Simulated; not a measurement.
A relaxation of cell and atoms of Zr2Se3S3 in the borrowed Ce2In3Sn3 type (No. 47) with the program, at the level r2SCAN+rVV10. The starting cell comes from a relaxation with PBEsol.

```yaml
crystal:
  lattice:
    - [3.6629446168, 0.0, 0.0]
    - [0.0, 5.5347471749, 0.0]
    - [0.0, 0.0, 7.3747096494]
  atoms:
    - { symbol: Zr, position: [0.0, 0.0, 0.249271071] }
    - { symbol: Zr, position: [0.0, 0.0, 0.750728929] }
    - { symbol: Se, position: [0.5, 0.5, 0.2416715594] }
    - { symbol: Se, position: [0.5, 0.5, 0.7583284406] }
    - { symbol: Se, position: [0.0, 0.5, 0.5] }
    - { symbol: S, position: [0.0, 0.5, 0.0] }
    - { symbol: S, position: [0.5, 0.0, 0.5] }
    - { symbol: S, position: [0.5, 0.0, 0.0] }
kpoints:
  mp_grid: { grid: [6, 4, 4] }
hamiltonian:
  xc: r2scan
  dispersion: rvv10
scf:
  occupations: { method: fermi_dirac, width: 0.03 }
relax:
  f_tol: 0.01
  cell: {}
  max_steps: 120
```

The trajectory has 8 recorded frames, each with positions in Å and forces in eV/Å. Some frames, the last among them, repeat a geometry solved again on a basis re-selected at its cell; pressure is positive in compression.

Step 1: energy 0.0 meV/atom from step 1, largest force component 0.056 eV/Å, pressure +3.12 GPa
```xyz
8
Lattice="3.6629 0.0000 0.0000 0.0000 5.5347 0.0000 0.0000 0.0000 7.3747" Properties=species:S:1:pos:R:3:forces:R:3 pbc="T T T"
Zr    0.0000    0.0000    1.8383    0.0000    0.0000   -0.0079
Zr    0.0000    0.0000    5.5364    0.0000    0.0000    0.0079
Se    1.8315    2.7674    1.7823    0.0000    0.0000    0.0558
Se    1.8315    2.7674    5.5925    0.0000    0.0000   -0.0558
Se    0.0000    2.7674    3.6874    0.0000    0.0000    0.0000
S     0.0000    2.7674    0.0000    0.0000    0.0000    0.0000
S     1.8315    0.0000    3.6874    0.0000    0.0000    0.0000
S     1.8315    0.0000    0.0000    0.0000    0.0000    0.0000
```

Step 2 (rejected): energy +3.0 meV/atom from step 1, largest force component 0.075 eV/Å, pressure -3.06 GPa
```xyz
8
Lattice="3.6834 0.0000 0.0000 0.0000 5.7279 0.0000 0.0000 0.0000 7.5750" Properties=species:S:1:pos:R:3:forces:R:3 pbc="T T T"
Zr    0.0000    0.0000    1.8864    0.0000    0.0000   -0.0205
Zr    0.0000    0.0000    5.6886    0.0000    0.0000    0.0205
Se    1.8417    2.8639    1.8277    0.0000    0.0000    0.0746
Se    1.8417    2.8639    5.7473    0.0000    0.0000   -0.0746
Se    0.0000    2.8639    3.7875    0.0000    0.0000    0.0000
S     0.0000    2.8639    0.0000    0.0000    0.0000    0.0000
S     1.8417    0.0000    3.7875    0.0000    0.0000    0.0000
S     1.8417    0.0000    0.0000    0.0000    0.0000    0.0000
```

Step 3: energy -6.0 meV/atom from step 1, largest force component 0.050 eV/Å, pressure +0.14 GPa
```xyz
8
Lattice="3.6702 0.0000 0.0000 0.0000 5.5746 0.0000 0.0000 0.0000 7.5000" Properties=species:S:1:pos:R:3:forces:R:3 pbc="T T T"
Zr    0.0000    0.0000    1.8681    0.0000    0.0000    0.0013
Zr    0.0000    0.0000    5.6319    0.0000    0.0000   -0.0013
Se    1.8351    2.7873    1.8131    0.0000    0.0000    0.0498
Se    1.8351    2.7873    5.6868    0.0000    0.0000   -0.0498
Se    0.0000    2.7873    3.7500    0.0000    0.0000    0.0000
S     0.0000    2.7873    0.0000    0.0000    0.0000    0.0000
S     1.8351    0.0000    3.7500    0.0000    0.0000    0.0000
S     1.8351    0.0000    0.0000    0.0000    0.0000    0.0000
```

Step 4: energy -6.9 meV/atom from step 1, largest force component 0.027 eV/Å, pressure -0.15 GPa
```xyz
8
Lattice="3.6605 0.0000 0.0000 0.0000 5.5417 0.0000 0.0000 0.0000 7.5595" Properties=species:S:1:pos:R:3:forces:R:3 pbc="T T T"
Zr    0.0000    0.0000    1.8827    0.0000    0.0000    0.0153
Zr    0.0000    0.0000    5.6768    0.0000    0.0000   -0.0153
Se    1.8303    2.7708    1.8298    0.0000    0.0000    0.0268
Se    1.8303    2.7708    5.7297    0.0000    0.0000   -0.0268
Se    0.0000    2.7708    3.7798    0.0000    0.0000    0.0000
S     0.0000    2.7708    0.0000    0.0000    0.0000    0.0000
S     1.8303    0.0000    3.7798    0.0000    0.0000    0.0000
S     1.8303    0.0000    0.0000    0.0000    0.0000    0.0000
```

Step 5: energy -7.1 meV/atom from step 1, largest force component 0.010 eV/Å, pressure -0.07 GPa
```xyz
8
Lattice="3.6461 0.0000 0.0000 0.0000 5.4981 0.0000 0.0000 0.0000 7.6137" Properties=species:S:1:pos:R:3:forces:R:3 pbc="T T T"
Zr    0.0000    0.0000    1.8978    0.0000    0.0000    0.0099
Zr    0.0000    0.0000    5.7159    0.0000    0.0000   -0.0099
Se    1.8231    2.7491    1.8457    0.0000    0.0000   -0.0011
Se    1.8231    2.7491    5.7681    0.0000    0.0000    0.0011
Se    0.0000    2.7491    3.8069    0.0000    0.0000    0.0000
S     0.0000    2.7491    0.0000    0.0000    0.0000    0.0000
S     1.8231    0.0000    3.8069    0.0000    0.0000    0.0000
S     1.8231    0.0000    0.0000    0.0000    0.0000    0.0000
```

Step 6: energy -7.1 meV/atom from step 1, largest force component 0.010 eV/Å, pressure +0.02 GPa
```xyz
8
Lattice="3.6477 0.0000 0.0000 0.0000 5.5089 0.0000 0.0000 0.0000 7.5980" Properties=species:S:1:pos:R:3:forces:R:3 pbc="T T T"
Zr    0.0000    0.0000    1.8946    0.0000    0.0000    0.0034
Zr    0.0000    0.0000    5.7035    0.0000    0.0000   -0.0034
Se    1.8238    2.7544    1.8426    0.0000    0.0000   -0.0096
Se    1.8238    2.7544    5.7555    0.0000    0.0000    0.0096
Se    0.0000    2.7544    3.7990    0.0000    0.0000    0.0000
S     0.0000    2.7544    0.0000    0.0000    0.0000    0.0000
S     1.8238    0.0000    3.7990    0.0000    0.0000    0.0000
S     1.8238    0.0000    0.0000    0.0000    0.0000    0.0000
```

Step 7: energy -7.2 meV/atom from step 1, largest force component 0.003 eV/Å, pressure 0.00 GPa
```xyz
8
Lattice="3.6502 0.0000 0.0000 0.0000 5.5072 0.0000 0.0000 0.0000 7.5954" Properties=species:S:1:pos:R:3:forces:R:3 pbc="T T T"
Zr    0.0000    0.0000    1.8941    0.0000    0.0000    0.0033
Zr    0.0000    0.0000    5.7013    0.0000    0.0000   -0.0033
Se    1.8251    2.7536    1.8412    0.0000    0.0000   -0.0023
Se    1.8251    2.7536    5.7542    0.0000    0.0000    0.0023
Se    0.0000    2.7536    3.7977    0.0000    0.0000    0.0000
S     0.0000    2.7536    0.0000    0.0000    0.0000    0.0000
S     1.8251    0.0000    3.7977    0.0000    0.0000    0.0000
S     1.8251    0.0000    0.0000    0.0000    0.0000    0.0000
```

Step 8: energy -7.2 meV/atom from step 1, largest force component 0.003 eV/Å, pressure 0.00 GPa
```xyz
8
Lattice="3.6502 0.0000 0.0000 0.0000 5.5072 0.0000 0.0000 0.0000 7.5954" Properties=species:S:1:pos:R:3:forces:R:3 pbc="T T T"
Zr    0.0000    0.0000    1.8941    0.0000    0.0000    0.0032
Zr    0.0000    0.0000    5.7013    0.0000    0.0000   -0.0032
Se    1.8251    2.7536    1.8412    0.0000    0.0000   -0.0023
Se    1.8251    2.7536    5.7542    0.0000    0.0000    0.0023
Se    0.0000    2.7536    3.7977    0.0000    0.0000    0.0000
S     0.0000    2.7536    0.0000    0.0000    0.0000    0.0000
S     1.8251    0.0000    3.7977    0.0000    0.0000    0.0000
S     1.8251    0.0000    0.0000    0.0000    0.0000    0.0000
```

In 7 steps the volume changed by +2.1 %; between the first SCF and the last, each on a basis chosen for its cell, the energy fell by 7.2 meV an atom. At the end: the symmetry is Pmmm (No. 47, orthorhombic); a = 3.650 Å, b = 5.507 Å, c = 7.595 Å in the conventional setting, 19.09 Å³ an atom. Zr is surrounded by 6 S at 2.63–3.34 Å and 6 Se at 3.30–3.35 Å; Se is surrounded by 2 S at 2.59 Å and 2 Se at 2.68 Å and 4 Zr at 3.30 Å; Se is surrounded by 4 Se at 2.68 Å and 4 Zr at 3.35 Å; S is surrounded by 4 Se at 2.59 Å and 4 Zr at 3.34 Å; S is surrounded by 4 Zr at 2.64 Å; S is surrounded by 4 Zr at 2.63 Å.

Command: `dft run input.yaml --threads 4 --pin off --max-ram 4608MiB --backend cpu --events-out ev --progress --plain --runs-dir out`.

Task: It ran on 4 threads of Arm Neoverse V2, with other jobs on the host, load about 0.4 per core. About how long did it take, and what peak of host memory did it reach?

Result: About 93 s, with a peak of 1.1 GiB.

Simulation only: spin-unpolarised, and no claim that this is the phase found in nature.
